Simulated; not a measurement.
**SiO2 and its competing phases**

Theory: DFT PBE, scalar-relativistic, plane waves, PAW. All cells share a 420 eV cutoff and Γ-centred k meshes spaced at most about 0.3 Å⁻¹ (2π included). No spin polarisation.

The zero of energy is the elements' standard structures at the same level (O₂ as a molecule); no fitted shifts are applied.

All energies are static (0 K, no zero-point motion).

The competitors are the elements and 3 reference phases of this chemical system (from databases or known types: Si3O, SiO, SiO2), relaxed at the same level; some compounds that the Crystallography Open Database lists (SiO3) aren't among them, so the margin is a lower bound.

The candidate was reached from: ordered vacancies on the cation sites of caesium chloride.

```
Si O
1.0
     1.77349    1.02392    5.01516
    -1.77349    1.02392    5.01516
     0.00000   -2.04785    5.01516
Si O
2 4
Direct
  0.10802 0.10802 0.10802
  0.89198 0.89198 0.89198
  0.77472 0.77472 0.77472
  0.50000 0.50000 0.50000
  0.22528 0.22528 0.22528
  0.00000 0.00000 0.00000
```

Problem. Is it stable, and against what?

Solution. Not the lowest form: another structure of the same formula lies lower. Its formation energy is -1.447 eV/atom. The lowest competing phase at this composition is this:

| phase | space group | source | share of atoms | ΔE_f (eV/atom) |
| --- | --- | --- | --- | --- |
| SiO2 | I-42d (No. 122) | COD | 1.0000 | -2.786 |

The candidate lies 1.34 eV/atom above this phase. Its margin to the true hull is at least that. The candidate matches no cell in the subsets of the Crystallography Open Database and the Materials Project at hand. The margin is far too high for a likely synthesis.
